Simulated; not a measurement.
A crystal relaxed with r2SCAN in a plane-wave code has space group P3m1 (No. 156) and a = 3.983 Å, c = 13.143 Å.

```csv
atom,site,x,y,z
P,1c,0.6667,0.3333,0.9888
P,1c,0.6667,0.3333,0.5122
P,1b,0.3333,0.6667,0.7502
Sb,1b,0.3333,0.6667,0.2466
Xx,1c,0.6667,0.3333,0.8073
Xx,1c,0.6667,0.3333,0.3315
Xx,1b,0.3333,0.6667,0.5687
Xx,1b,0.3333,0.6667,0.0447
```

With r2SCAN the valence top lies at Γ and the conduction bottom at M, 0.62 eV higher; the smallest vertical gap, at Γ, is 0.86 eV. The HSE06 gap is indirect, 0.93 eV (Γ to M), below the direct gap of 1.10 eV at Γ. Meshes: r2SCAN 12×12×2, HSE06 6×6×2. r2SCAN's ε∞ is 8.1 along x and y, 8.4 along z.

Task: Which element is Xx?
A. B
B. Al
C. Ga
D. In

Result: B. Xx is Al: Al4SbP3 as one 8-atom ordering (P3m1) on the wurtzite lattice. P is surrounded by 4 Al at 2.39–2.41 Å; P is surrounded by 4 Al at 2.37–2.42 Å; P is surrounded by 4 Al at 2.39–2.42 Å; Sb is surrounded by 4 Al at 2.56–2.65 Å; Al is surrounded by 4 P at 2.39–2.42 Å; Al is surrounded by 1 P at 2.37 Å and 3 Sb at 2.56 Å; Al is surrounded by 3 P at 2.41 Å and 1 Sb at 2.65 Å.

These are computed values for a spin-unpolarised cell that may be hypothetical; none is a measurement.

Spin-orbit coupling is left out, which matters wherever the heavy atoms make up the band edges.

The meshes of the hybrids are coarse, so their gaps aren't converged to the digits shown.

Time and hardware: 7 timed runs behind this (inputs of 8 atoms) took 13 s to 3.3 min of wall time each (median 39 s), on 4 threads of Arm Neoverse V2. Among them: r2SCAN single point, 15 s; r2SCAN relaxation, 19 s; HSE06 single point, 2.5 min. The times give a sense of scale, and aren't a controlled comparison. The hosts were shared with other jobs. The program was a development build.
